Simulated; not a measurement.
## Kick test of a cell of Al₃NiPd₂

The structure comes from a generated guess, relaxed at this level; another structure or a mixture of phases may lie lower.

All numbers below come from DFT PBE, scalar-relativistic, plane waves, PAW. Plane waves to 420 eV, a k mesh through Γ of 12×12×4 on the computed 6-atom cell and Gaussian smearing (0.10 eV); no spin polarisation.

The cell below (6 atoms, space group P4/mmm (No. 123)) is relaxed within its symmetry.

```
CELL_PARAMETERS angstrom
2.99414 0.00000 0.00000
0.00000 2.99414 0.00000
0.00000 0.00000 9.20944
ATOMIC_POSITIONS crystal
Al 0.00000 0.00000 0.00000
Al 0.00000 0.00000 0.34897
Al 0.00000 0.00000 0.65103
Ni 0.50000 0.50000 0.50000
Pd 0.50000 0.50000 0.17406
Pd 0.50000 0.50000 0.82594
```

For the test a repeat of it with 12 atoms (edges 2.99, 2.99, 18.42 Å) was strained at random (σ = 1.5 % a component), the atoms were moved at random (σ = 0.15 Å), and all was relaxed again on a coarse 8×8×2 mesh (in the run’s order of axes) with 0.20 eV smearing, with no symmetry imposed.

Trial moments died out on the coarse mesh, so the last step has no spin; another magnetic start might hold.

Task: Does it come back?

Result: It returns, within 1 meV/atom of the unmoved cell on that mesh and with the same symmetry when read at 0.1 Å. No instability shows in this cell; modes of other wave vectors, which need another repeat, aren't tested.

Wall time of the runs with 6 to 12 atoms in the input, where recorded: PBE single point (2 runs), 9.2 to 9.5 s each; PBE cell relaxation (2 runs), 44 s to 3.6 min each. They ran on one thread of Intel Xeon 6975P-C (Granite Rapids). This isn't a like-for-like benchmark. The hosts were shared, so the times are rough. The program was a development build.
